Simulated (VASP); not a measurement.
# ZrO, self-consistent run: which settings are enough?

ZrO, molecule in box, 2 atoms in the cell. RevPBE; PAW potentials O, Zr_sv (PBE set). VASP 6.6.1. The cell is changed on purpose: last atom moved by 0.08 Å along z.

Wanted: energy within 2 meV/atom; forces within 0.01 eV/Å.

What the run is for: forces.

POSCAR:
```
ZrO
1.0
    9.0000000000      0.0000000000      0.0000000000
    0.0000000000      9.0000000000      0.0000000000
    0.0000000000      0.0000000000     11.0000000000
O Zr
1 1
Direct
    0.5014444400      0.5023333300      0.4252909100
    0.5014444400      0.5023333300      0.5881636400
```

The series start from Plane-wave cutoff (eV): 520; Precision mode (PREC): Accurate; Electronic threshold (eV): 1e-6; Bands in all (NBANDS): 19; Aspherical gradient terms in the spheres (LASPH): yes; Projection operators (LREAL): Auto, ROPT -0.00025; Electronic algorithm: ALGO=Normal; Delay and inner steps: defaults; Placing of the Fermi level (EFERMI): EFERMI=MIDGAP; Density mixing: defaults. Each series keeps the choices made before it, and each single choice may use up half of a tolerance.

## Plane-wave cutoff (eV)

| Plane-wave cutoff (eV) | Energy less reference (meV/atom) | Forces, largest deviation (eV/Å) | SCF iterations |
|---|---|---|---|
| 400 | -3.8 | 0.006 | 28 |
| 460 | 1.3 | 0.012 | 28 |
| 520 | 2.8 | 0.009 | 27 |
| 600 | 1.8 | 0.003 | 26 |
| 720 (reference) | 0.0 | 0.000 | 28 |

Chosen: 720; the next looser run is off by more than half of the tolerance, so convergence isn't shown beyond this value.

## Precision mode (PREC)

| Precision mode (PREC) | Energy less reference (meV/atom) | Forces, largest deviation (eV/Å) | SCF iterations |
|---|---|---|---|
| SingleN | 0.0 | 0.001 | 27 |
| Normal | 0.0 | 0.006 | 28 |
| Accurate (reference) | 0.0 | 0.000 | 28 |

Chosen: Accurate; the one before it in the list is off by more than half of the tolerance.

## Electronic threshold (eV)

| Electronic threshold (eV) | Energy less reference (meV/atom) | Forces, largest deviation (eV/Å) | SCF iterations |
|---|---|---|---|
| 0.001 | -0.2 | 0.072 | 14 |
| 0.0001 | -0.2 | 0.022 | 18 |
| 1e-5 | 0.0 | 0.003 | 26 |
| 1e-6 | 0.0 | 0.001 | 28 |
| 1e-7 | 0.0 | 0.000 | 31 |
| 1e-8 (reference) | 0.0 | 0.000 | 34 |

Chosen: 1e-5, the loosest value from which every tighter one stays within half of the tolerance.

## Bands in all (NBANDS)

| Bands in all (NBANDS) | Energy less reference (meV/atom) | Forces, largest deviation (eV/Å) | SCF iterations |
|---|---|---|---|
| 10 | 0.0 | 0.003 | 20 |
| 11 | 0.0 | 0.003 | 21 |
| 13 | 0.0 | 0.004 | 27 |
| 15 | 0.0 | 0.003 | 23 |
| 19 | 0.0 | 0.000 | 26 |
| 29 (reference) | 0.0 | 0.000 | 27 |

Chosen: 10.

## Aspherical gradient terms in the spheres (LASPH)

| Aspherical gradient terms in the spheres (LASPH) | Energy less reference (meV/atom) | Forces, largest deviation (eV/Å) | SCF iterations | Time (s) |
|---|---|---|---|---|
| yes | 0.0 | 0.000 | 20 | 73 |
| no | 4.4 | 0.015 | 21 | 66 |

Chosen: yes; no other choice that stays within half of the tolerance saves 30 % of the time.

## Projection operators (LREAL)

| Projection operators (LREAL) | Energy less reference (meV/atom) | Forces, largest deviation (eV/Å) | SCF iterations |
|---|---|---|---|
| Auto, ROPT -0.005 | -3.2 | 0.034 | 20 |
| Auto, ROPT -0.002 | -0.6 | 0.065 | 20 |
| Auto, ROPT -0.001 | 0.7 | 0.004 | 21 |
| Auto, ROPT -0.0005 | 0.2 | 0.006 | 20 |
| Auto, ROPT -0.00025 | -0.1 | 0.002 | 20 |
| Auto, ROPT -0.0001 | 0.2 | 0.000 | 20 |
| False (reference) | 0.0 | 0.000 | 20 |

Chosen: Auto, ROPT -0.00025.

## Electronic algorithm

| Electronic algorithm | Energy less reference (meV/atom) | Forces, largest deviation (eV/Å) | SCF iterations |
|---|---|---|---|
| ALGO=Normal | 0.0 | 0.000 | 20 |
| ALGO=Fast | 0.0 | 0.001 | 23 |
| ALGO=VeryFast | no result | no result | 120 |
| ALGO=All ISEARCH=1 | 0.0 | 0.008 | 26 |
| ALGO=All ISEARCH=0 | 0.0 | 0.008 | 26 |
| ALGO=Damped TIME=0.4 | 0.1 | 0.003 | 43 |
| ALGO=Damped TIME=0.1 | 0.1 | 0.007 | 77 |
| ALGO=Old Fast | 0.0 | 0.001 | 21 |

Chosen: ALGO=Normal.

All of these runs have EDIFF = 1e-5, as chosen above, so part of the differences may be unfinished self-consistency or another electronic state.

## All choices together

| Input | Energy less reference (meV/atom) | Forces, largest deviation (eV/Å) | Time (s) |
|---|---|---|---|
| the program's defaults (naive) | 12.2 | 0.084 | 11 |
| chosen settings | -0.1 | 0.003 | 73 |
| reference settings throughout | 0.0 | 0.000 | 165 |

The chosen settings stay within the tolerance of the reference run, but the reference itself isn't shown to be converged in: Plane-wave cutoff (eV).

Values of the reference run: Forces: 0, 0, 2.68, 0, 0, -2.68 eV/Å.

## The input

INCAR:
```
ALGO = Normal
EDIFF = 1E-5
EFERMI = MIDGAP
ENCUT = 720
GGA = RE
GGA_COMPAT = False
ISIF = 0
ISMEAR = 0
LASPH = True
LCHARG = False
LREAL = Auto
LWAVE = False
NBANDS = 10
NELM = 120
PREC = Accurate
ROPT = -0.00025 -0.00025
SIGMA = 0.03
```

KPOINTS:
```
k-points
0
Gamma
  1 1 1
```

Commands:
```
cat potpaw_PBE.64/O/POTCAR potpaw_PBE.64/Zr_sv/POTCAR > POTCAR
mpirun -np 1 vasp_gam > vasp.out
```

The chosen input took VASP 6.6.1 73 s on 1 core (AMD EPYC 9R45 (Zen 5)), a shared host.

## An input that fails: mixing far too strong

VASP's message: ERROR FEXCP: supplied Exchange-correletion table is too small, maximal index : 3994.

Changes against the starting input:
```
- NELM = 120
+ NELM = 66
+ IMIX = 1
+ AMIX = 2.0
+ BMIX = 0.0001
```
